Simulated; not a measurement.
**Calculated with an electronic-structure code: TlS, relaxation**

input.yaml:

```yaml
crystal:
  lattice:
    - [2.11497973, 3.7656762, 0.06109824]
    - [-1.92479561, 3.65587332, 0.05457641]
    - [0.02325522, 0.23815263, 14.74139958]
  atoms:
    - { symbol: Tl, position: [0.339622, 0.335609, 0.10222] }
    - { symbol: Tl, position: [0.680803, 0.66171, 0.594186] }
    - { symbol: Tl, position: [0.313077, 0.375023, 0.399395] }
    - { symbol: Tl, position: [0.661187, 0.669724, 0.892202] }
    - { symbol: S, position: [0.96171, 0.056646, 0.996701] }
    - { symbol: S, position: [0.00629, 0.006717, 0.507391] }
    - { symbol: S, position: [0.654004, 0.681339, 0.25472] }
    - { symbol: S, position: [0.314011, 0.333968, 0.751144] }
kpoints:
  mp_grid: { grid: [5, 5, 2], shift: [0.0, 0.0, 0.0] }
magnetization:
  spin_polarized: false
scf:
  occupations: { method: fermi_dirac }
  lower_state_search: "off"
hamiltonian:
  pseudopotentials: { kind: paw }
  xc: pbe
basis:
  ecutwfc: 420
  fft_grid_basis: typed
relax:
  max_steps: 80
output:
  forces: true
  stress: true
  eigenvalues: true
  populations: true
  elf: true
  write_potential: true
  volumetric_format: npy
  dos:
    e_range: [-12, 8]
    de: 0.05
    projected: { site_lists: { S: [S], Tl: [Tl] } }
  bader: false
checkpoint:
  read: saved_state
```

Run with:

```bash
dft run input.yaml --threads 2 --pin off --max-ram 3584MiB --backend cpu --events-out ev --progress --plain --runs-dir out
```

Origin of the cell: a known structure type with other elements, at an estimated volume, so it need not be a known compound.

The smearing width isn't typed, so it takes its default of 0.1 eV.

The saved state is a converged single point of the same cell.

Steps:

```csv
step,ΔF (meV/atom),max force component (eV/Å),SCF iterations,step was
1,0.0,2.040,5,accepted
2,-126.8,0.988,6,accepted
3,-182.6,0.442,6,accepted
4,-202.8,0.272,5,accepted
5,-207.1,0.149,6,accepted
6,-207.7,0.031,5,accepted
7,-208.0,0.045,7,accepted
8,-208.5,0.037,7,accepted
9,-208.5,0.055,7,rejected
10,-208.7,0.018,7,accepted
11,-208.7,0.004,6,accepted
12,-208.7,0.007,6,accepted
```

Step 1, with forces in eV/Å:

```xyz
8
Lattice="2.115 3.766 0.061 -1.925 3.656 0.055 0.023 0.238 14.741" Properties=species:S:1:pos:R:3:forces:R:3 pbc="T T T" step=1
Tl    0.075    2.530    1.546   -0.283   -0.210    1.586
Tl    0.180    5.124    8.837   -0.347    0.146    2.040
Tl   -0.050    2.645    5.927    0.329   -0.046   -1.912
Tl    0.130    5.151   13.229   -0.484    0.401   -1.841
S     1.948    4.066   14.755    0.776   -0.152   -0.004
S     0.012    0.169    7.480    0.001   -0.068   -0.325
S     0.078    5.014    3.832   -0.095    0.074    0.110
S     0.039    2.582   11.110    0.103   -0.144    0.347
```

Step 2, with forces in eV/Å:

```xyz
8
Lattice="2.115 3.766 0.061 -1.925 3.656 0.055 0.023 0.238 14.741" Properties=species:S:1:pos:R:3:forces:R:3 pbc="T T T" step=2
Tl    0.061    2.520    1.693   -0.130   -0.088    0.783
Tl    0.161    5.127    9.033   -0.134    0.043    0.949
Tl   -0.031    2.647    5.742    0.125   -0.016   -0.988
Tl    0.116    5.168   13.073   -0.169    0.138   -0.808
S     1.983    4.059   14.745    0.278   -0.039   -0.132
S     0.007    0.167    7.451    0.000   -0.040   -0.203
S     0.071    5.020    3.834   -0.093    0.099    0.127
S     0.043    2.575   11.145    0.122   -0.098    0.271
```

Step 3, with forces in eV/Å:

```xyz
8
Lattice="2.115 3.766 0.061 -1.925 3.656 0.055 0.023 0.238 14.741" Properties=species:S:1:pos:R:3:forces:R:3 pbc="T T T" step=3
Tl    0.034    2.527    1.799   -0.053   -0.018    0.024
Tl    0.147    5.111    9.119   -0.063    0.001    0.245
Tl   -0.037    2.648    5.590   -0.005    0.009   -0.122
Tl    0.132    5.157   12.994   -0.038    0.009   -0.215
S     2.033    4.037   14.589   -0.039    0.096   -0.200
S    -0.008    0.145    7.296    0.120   -0.095   -0.442
S     0.017    5.091    3.992   -0.032    0.036    0.387
S     0.094    2.565   11.338    0.110   -0.038    0.322
```

Step 4, with forces in eV/Å:

```xyz
8
Lattice="2.115 3.766 0.061 -1.925 3.656 0.055 0.023 0.238 14.741" Properties=species:S:1:pos:R:3:forces:R:3 pbc="T T T" step=4
Tl   -0.068    2.577    1.805   -0.012   -0.019   -0.098
Tl    0.217    5.001    9.160   -0.030   -0.003    0.067
Tl   -0.014    2.644    5.563    0.020    0.000    0.068
Tl    0.120    5.183   12.975    0.018   -0.026   -0.012
S     1.965    4.103   14.555   -0.081    0.085   -0.144
S     0.078    0.030    7.156    0.064   -0.045   -0.272
S    -0.040    5.162    4.096   -0.047    0.018    0.212
S     0.153    2.582   11.407    0.070   -0.010    0.180
```

Step 5, with forces in eV/Å:

```xyz
8
Lattice="2.115 3.766 0.061 -1.925 3.656 0.055 0.023 0.238 14.741" Properties=species:S:1:pos:R:3:forces:R:3 pbc="T T T" step=5
Tl   -0.141    2.547    1.763    0.005    0.011    0.026
Tl    0.221    4.969    9.185   -0.004    0.010   -0.051
Tl    0.028    2.625    5.563    0.032   -0.010   -0.074
Tl    0.122    5.195   12.983    0.015   -0.035    0.035
S     1.888    4.176   14.554    0.012   -0.016   -0.022
S     0.135   -0.007    7.050   -0.013    0.007    0.149
S    -0.058    5.181    4.141   -0.040   -0.001   -0.016
S     0.216    2.597   11.478   -0.007    0.034   -0.048
```

Step 6, with forces in eV/Å:

```xyz
8
Lattice="2.115 3.766 0.061 -1.925 3.656 0.055 0.023 0.238 14.741" Properties=species:S:1:pos:R:3:forces:R:3 pbc="T T T" step=6
Tl   -0.130    2.554    1.764    0.006   -0.004   -0.029
Tl    0.211    4.980    9.169    0.003    0.002   -0.011
Tl    0.005    2.640    5.564   -0.003    0.008    0.025
Tl    0.135    5.175   12.969    0.000   -0.017   -0.022
S     1.913    4.162   14.537   -0.009    0.009    0.031
S     0.135   -0.011    7.101   -0.006   -0.007   -0.014
S    -0.088    5.180    4.151   -0.003    0.007    0.004
S     0.230    2.602   11.461    0.010    0.002    0.016
```

Step 7, with forces in eV/Å:

```xyz
8
Lattice="2.115 3.766 0.061 -1.925 3.656 0.055 0.023 0.238 14.741" Properties=species:S:1:pos:R:3:forces:R:3 pbc="T T T" step=7
Tl   -0.124    2.527    1.749   -0.006    0.018   -0.019
Tl    0.218    4.990    9.156   -0.006    0.004   -0.028
Tl   -0.003    2.672    5.562   -0.003    0.014   -0.022
Tl    0.142    5.123   12.955    0.007   -0.032    0.045
S     1.904    4.172   14.566    0.006   -0.003   -0.026
S     0.127   -0.001    7.102    0.007   -0.005    0.028
S    -0.101    5.210    4.155   -0.003   -0.007    0.023
S     0.248    2.589   11.473   -0.001    0.012   -0.001
```

Step 8, with forces in eV/Å:

```xyz
8
Lattice="2.115 3.766 0.061 -1.925 3.656 0.055 0.023 0.238 14.741" Properties=species:S:1:pos:R:3:forces:R:3 pbc="T T T" step=8
Tl   -0.123    2.532    1.716    0.000    0.008    0.000
Tl    0.214    5.003    9.121   -0.005    0.001    0.007
Tl   -0.015    2.749    5.543   -0.009    0.015    0.014
Tl    0.134    5.008   12.949    0.015   -0.014   -0.005
S     1.924    4.177   14.587   -0.004   -0.001    0.018
S     0.127    0.001    7.126    0.003   -0.003   -0.001
S    -0.119    5.248    4.171    0.012   -0.003    0.005
S     0.270    2.562   11.503   -0.014   -0.002   -0.037
```

Step 10, with forces in eV/Å:

```xyz
8
Lattice="2.115 3.766 0.061 -1.925 3.656 0.055 0.023 0.238 14.741" Properties=species:S:1:pos:R:3:forces:R:3 pbc="T T T" step=10
Tl   -0.122    2.541    1.710    0.000    0.002    0.016
Tl    0.212    5.010    9.128    0.001   -0.001   -0.018
Tl   -0.009    2.780    5.552    0.000    0.007    0.005
Tl    0.124    4.959   12.931    0.001   -0.006    0.004
S     1.922    4.185   14.587    0.003   -0.008    0.005
S     0.126    0.006    7.141    0.004   -0.003   -0.005
S    -0.112    5.265    4.186   -0.003    0.005   -0.006
S     0.271    2.536   11.482   -0.006    0.004    0.000
```

Step 12, with forces in eV/Å:

```xyz
8
Lattice="2.115 3.766 0.061 -1.925 3.656 0.055 0.023 0.238 14.741" Properties=species:S:1:pos:R:3:forces:R:3 pbc="T T T" step=12
Tl   -0.130    2.535    1.715   -0.001    0.001    0.001
Tl    0.219    5.016    9.121    0.001    0.001   -0.001
Tl    0.011    2.832    5.547   -0.001    0.001    0.002
Tl    0.108    4.909   12.931   -0.001    0.004    0.005
S     1.916    4.178   14.597    0.001   -0.004   -0.002
S     0.131    0.008    7.140    0.002    0.000    0.001
S    -0.111    5.292    4.180    0.000    0.000    0.001
S     0.267    2.511   11.485   -0.002   -0.004   -0.007
```

- Free energy lowered by: 208.7 meV/atom
- Final pressure: -0.49 GPa
- Relaxation steps listed: 12
- Formation energy (elements under the same functional, gases as molecules, uncorrected): -0.185 eV/atom

Caveats: no spin-orbit coupling, though heavy elements are present; the SCF threshold is looser than advised for a stress; the k mesh is coarse if the cell is a metal.

The run took 2.3 min on 2 threads of Intel(R) Xeon(R) Platinum 8259CL CPU @ 2.50GHz (Skylake/Cascade Lake), on a shared host, peak memory 0.63 GiB, from a saved density.
